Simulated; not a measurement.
Start of a relaxation of SnGe2Se3:

```cif
data_structure
_symmetry_space_group_name_H-M 'P-3m1'
_symmetry_Int_Tables_number 164
_cell_length_a 4.1481
_cell_length_b 4.1481
_cell_length_c 10.1607
_cell_angle_alpha 90.000
_cell_angle_beta 90.000
_cell_angle_gamma 120.000
_cell_volume 151.41
loop_
_atom_site_label
_atom_site_type_symbol
_atom_site_symmetry_multiplicity
_atom_site_Wyckoff_symbol
_atom_site_fract_x
_atom_site_fract_y
_atom_site_fract_z
_atom_site_occupancy
Sn1 Sn 1 a 0.00000 0.00000 0.00000 1
Ge1 Ge 2 d 0.33333 0.66667 0.66667 1
Se1 Se 1 b 0.00000 0.00000 0.50000 1
Se2 Se 2 d 0.33333 0.66667 0.16667 1
```

The calculation used DFT PBE, scalar-relativistic, plane waves, PAW. Cutoff 420 eV, Gaussian smearing, Γ-centred meshes. Cell and atoms relax first on a coarse mesh and then on a converged one. In between, the cell is made exact in the group found at 0.06 Å. The steps can't lower the symmetry of their start. No spin polarisation.

A guess keeps its type if space group and coordination stay and the shape of the cell changes little (axis ratios within about 15 %, angles within 6°); the volume may change.

**Question.** Does it keep its structure type, or change into something else?

**Answer.** It keeps its type. The symmetry stays P-3m1 (No. 164). The volume per atom shrinks by 3.5 %, from 25.2 to 24.3 Å³. The shortest distance goes from 2.93 Å (Ge–Se and Sn–Se) to 2.85 Å (Ge–Se). The ratio c/a of the conventional cell changes by a factor of 1.00. Counting neighbours within 15 % of an atom's shortest distance, the start has Ge 6, Se 6, Sn 6 and the end Ge 6, Se 6, Sn 6.

The last run used a 12×12×4 mesh (in the run's order of axes) for its 6-atom cell and Gaussian smearing of 0.01 eV. A later test with randomly moved atoms led to a structure 12 meV/atom lower, so this end is a saddle point or a shallow minimum.

Wall time of the runs with 6 atoms in the input, where recorded: PBE single point, 3.1 s; PBE cell relaxation (2 runs), 16 to 60 s each. They ran on one thread of Intel Xeon 6975P-C (Granite Rapids). Launch command: `dft run input.yaml --threads 1 --pin off --max-ram 2560MiB --backend cpu --events-out ev --progress --plain --runs-dir out`. The times give a sense of scale, and aren't a controlled comparison. The hosts were shared, and the program was a development build.
